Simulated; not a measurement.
**HfC: strong compression**

The task here is to estimate one member of a computed series from the others.

Method: DFT r²SCAN, with the methods named in each step.

## The system as given

It takes space group Fm-3m (No. 225, cubic). The conventional cell has a = 4.641 Å, b = 4.641 Å, c = 4.641 Å, α = 90.00°, β = 90.00°, γ = 90.00°. Hf (site symmetry m-3m) is surrounded by 6 C at 2.32 Å. Around C (site symmetry m-3m) lie 6 Hf at 2.32 Å.

As a file:

```
Hf C
1.0
     0.00000    2.32031    2.32031
     2.32031    0.00000    2.32031
     2.32031    2.32031    0.00000
Hf C
1 1
Direct
  0.00000 0.00000 0.00000
  0.50000 0.50000 0.50000
```

Whether this phase is the stable one at these pressures isn't tested.

Atoms are numbered in the order of the input: Hf1, C2.

Set-up of the first run:

Contents of input.yaml:

```yaml
crystal:
  lattice:
    - [0.0, 2.3203131114, 2.3203131114]
    - [2.3203131114, 0.0, 2.3203131114]
    - [2.3203131114, 2.3203131114, 0.0]
  atoms:
    - { symbol: Hf, position: [0.0, 0.0, 0.0] }
    - { symbol: C, position: [0.5, 0.5, 0.5] }
kpoints:
  mp_grid: { grid: [17, 17, 17] }
  band_path:
    path:
      - [0.0, 0.0, 0.0]
      - [0.5, 0.0, 0.5]
      - [0.625, 0.25, 0.625]
      - [0.375, 0.375, 0.75]
      - [0.0, 0.0, 0.0]
      - [0.5, 0.5, 0.5]
      - [0.5, 0.25, 0.75]
      - [0.5, 0.0, 0.5]
    npoints: 14
scf:
  occupations: { method: fermi_dirac, width: 0.1 }
hamiltonian:
  xc: r2scan
  pseudopotentials: { kind: all_electron, lapw: { basis_error: 0.001 } }
output:
  forces: true
  stress: true
  eigenvalues: true
  populations: true
  dos: { projected: true, de: 0.2, e_range: [-14, 8] }
```

Started as:

```bash
dft run input.yaml --threads 1 --pin off --max-ram 2048MiB --backend cpu --events-out ev --progress --plain --runs-dir out
```

Among the steps run: The reference volume, LAPW; Volume scaled by 1, crystal datasets; Volume scaled by 0.94, LAPW; Volume scaled by 0.88, LAPW; Volume scaled by 0.8, LAPW; Volume scaled by 0.72, LAPW; Volume scaled by 0.64, LAPW; Volume scaled by 0.55, LAPW; Volume scaled by 0.55, crystal datasets.

One table of the session follows, with a row left open; its other results are not shown here.

 The rows PAW, 0.55 and PAW (core large), 0.55 agree to the last digit and may rest on the same set-up.

```
          method  volume over the first  volume (Å³/atom)  pressure (GPa)
            LAPW                      1            12.492            0.05
            LAPW                   0.94            11.743           17.14
            LAPW                   0.88            10.993           40.13
            LAPW                    0.8             9.994           83.93
            LAPW                   0.72             8.994          150.80
            LAPW                   0.64             7.995          255.74
            LAPW                   0.55             6.871          454.51
             PAW                      1            12.492            0.00
             PAW                   0.94            11.743           17.08
             PAW                   0.88            10.993           40.05
             PAW                    0.8             9.994           83.80
             PAW                   0.72             8.994          150.56
             PAW                   0.64                 ?               ?
             PAW                   0.55             6.871          453.64
PAW (core large)                   0.55             6.871          453.64
crystal datasets                      1            12.492            0.04
crystal datasets                   0.55             6.871          454.54
```

Q: Estimate the row for PAW, 0.64 from the others.

**Answer.** volume (Å³/atom): 7.995; pressure (GPa): 255.30.

Caveats from the session: Rows by PAW come from runs of the same series that aren't printed here. Warnings in the runs' records: crystal datasets made, datasets by core.

Run times: 18 timed runs behind this (inputs of 2 atoms) took 8.7 to 70 s of wall time each (median 55 s), on one thread of Arm Neoverse V1. The hosts were shared, so the times are rough. The program was a development build.
